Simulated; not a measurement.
This AlSiB2 structure is the end of a relaxation. The cell was found from a structure generator's guess, not taken from experiment.

Computed with DFT PBE, scalar-relativistic, plane waves, PAW. Cutoff 420 eV, Γ-centred mesh, Gaussian smearing, no spin polarisation.

```
Al Si B
1.0
     1.49305    0.86201    5.47972
    -1.49305    0.86201    5.47972
     0.00000   -1.72402    5.47972
Al Si B
1 1 2
Direct
  0.87537 0.87537 0.87537
  0.08287 0.08287 0.08287
  0.31488 0.31488 0.31488
  0.63698 0.63698 0.63698
```

Formation energies are uncorrected and refer to the elements' standard structures at the same level.

Problem. What space group does it have?

Solution. R3m (No. 160). Conventional cell: a = 2.986 Å, c = 16.439 Å. Al is surrounded by 6 B at 2.33–2.45 Å, 3 Si at 2.69 Å and 6 Al at 2.99 Å; Si has 6 B at 2.40–2.53 Å, 3 Al at 2.69 Å and 6 Si at 2.99 Å; around B on its first site lie 3 B at 1.73 Å, 3 Si at 2.40 Å and 3 Al at 2.45 Å; B on its second site is surrounded by 3 B at 1.73 Å, 3 Al at 2.33 Å and 3 Si at 2.53 Å.

Problem. What is its formation energy per atom?

Solution. +0.27 eV/atom. The separate elements lie lower, so it is unstable against them.

Problem. Is it a metal?

Solution. Yes, bands cross the Fermi level on the 18×18×18 mesh.

The last run used an 18×18×18 mesh for its 4-atom cell and Gaussian smearing of 0.10 eV. The cell is a metal run without spin; a magnetic state may lie lower. A structure relaxed within its symmetry needn't be a true minimum.

Wall times with 4 atoms in the input, where recorded: PBE single point, 3.3 s; PBE cell relaxation (2 runs), 70 s to 9.4 min each. They ran on one thread of Intel Xeon at 2.5 GHz (Skylake/Cascade Lake). Launch command: `dft run input.yaml --threads 1 --pin off --max-ram 2560MiB --backend cpu --events-out ev --progress --plain --runs-dir out`. Each time covers all that its run computed. The hosts were shared with other jobs. The program was a development build.
